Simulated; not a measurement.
**Sn started on a Ga site in zincblende GaAs, 64 atoms, charge −1**

All numbers come from an electronic-structure code (PAW, plane waves, no spin–orbit coupling) at the single k point (¼, ¼, ¼) without its symmetry partners. The atoms were relaxed with PBEsol in a fixed cell; other functionals are single points on those atoms unless said otherwise. The valence top and gap of the host come from its small cell on a dense mesh, with the band extrema sought between the mesh points, lined up by the mean potential, PBEsol gap 0.42 eV, r²SCAN gap 0.99 eV. The charge correction uses an assumed dielectric constant of 12.9.

Relaxed structure:

```
Ga Sn As
1.0
    11.32000    0.00000    0.00000
     0.00000   11.32000    0.00000
     0.00000    0.00000   11.32000
Ga Sn As
31 1 32
Direct
  0.99964 0.99949 0.99993
  0.99880 0.99901 0.49957
  0.99909 0.49948 0.99965
  0.99948 0.49952 0.49991
  0.49899 0.99920 0.99958
  0.49949 0.99934 0.49994
  0.49944 0.49946 0.99997
  0.24924 0.24937 0.00013
  0.24663 0.24694 0.49850
  0.24901 0.74992 0.00009
  0.24600 0.75294 0.50135
  0.74987 0.24929 0.00012
  0.75296 0.24615 0.50121
  0.74986 0.74996 0.99965
  0.75188 0.75206 0.49764
  0.24908 0.00014 0.24997
  0.24888 0.00016 0.74981
  0.24658 0.49834 0.24713
  0.24584 0.50097 0.75333
  0.74944 0.00011 0.24919
  0.74967 0.99963 0.75014
  0.75258 0.50120 0.24649
  0.75197 0.49774 0.75222
  0.99965 0.24944 0.24963
  0.99943 0.24913 0.75031
  0.99941 0.75008 0.24948
  0.99937 0.75010 0.75034
  0.49770 0.24696 0.24729
  0.50111 0.24621 0.75356
  0.50076 0.75316 0.24633
  0.49718 0.75224 0.75279
  0.49875 0.49900 0.49947
  0.12493 0.12521 0.12540
  0.12374 0.12441 0.62558
  0.12400 0.62577 0.12461
  0.12425 0.62527 0.62556
  0.62505 0.12465 0.12446
  0.62505 0.12457 0.62542
  0.62499 0.62542 0.12470
  0.63282 0.63342 0.63352
  0.37488 0.37528 0.12522
  0.36718 0.36731 0.63483
  0.37425 0.87672 0.12465
  0.37459 0.87598 0.62557
  0.87631 0.37483 0.12464
  0.87575 0.37486 0.62550
  0.87497 0.87538 0.12537
  0.87554 0.87583 0.62600
  0.37511 0.12487 0.37575
  0.37445 0.12424 0.87675
  0.36728 0.63433 0.36767
  0.37458 0.62510 0.87642
  0.87637 0.12416 0.37478
  0.87510 0.12497 0.87567
  0.87582 0.62514 0.37516
  0.87585 0.62566 0.87618
  0.12482 0.37524 0.37543
  0.12394 0.37460 0.87693
  0.12400 0.87653 0.37502
  0.12517 0.87543 0.87542
  0.63406 0.36744 0.36771
  0.62532 0.37500 0.87626
  0.62511 0.87604 0.37494
  0.62550 0.87608 0.87632
```

Chemical potentials μ are those of reference phases of the elements at zero temperature by the same functional (the usual solids, diamond for C, grey Sn, and the molecules H2, N2, O2, F2, Cl2, Br2 and S8).

```tsv
functional	E(defect) − E(host) − Σ nμ + q·E_VBM (eV)	monopole (eV)	alignment (eV)	formation energy at E_F = VBM (eV)	moment (μB)	wall time, shared host
PBEsol	2.38	0.14	-0.12	2.40	0 (no spin)	4 s on NVIDIA GB200 (relaxation)
```

**Question.** Estimate the formation energy and moment that r²SCAN gives on these atoms.

**Answer.** 3.35 eV at E_F = VBM (3.33 eV before the monopole term 0.14 eV and the alignment -0.12 eV), moment 0 (no spin).

**Question.** How does the monopole term follow by hand for this cubic cell?

**Answer.** q²·α·e²/(4πε₀)/(2εL) with the Madelung constant α = 2.837 and e²/4πε₀ = 14.40 eV·Å: 1 × 2.837 × 14.40 / (2 × 12.9 × 11.320) = 0.14 eV.

The charge may sit partly in a band of the host, at the cell's one k point and not at the band edge; then the formation energy is too high and the charge correction doesn't apply as it stands.

All elements are taken at their own reference at once; growth conditions shift these energies, within the limits that competing phases set.

One k point and a cell of this size can leave errors of several tenths of an eV in such numbers.
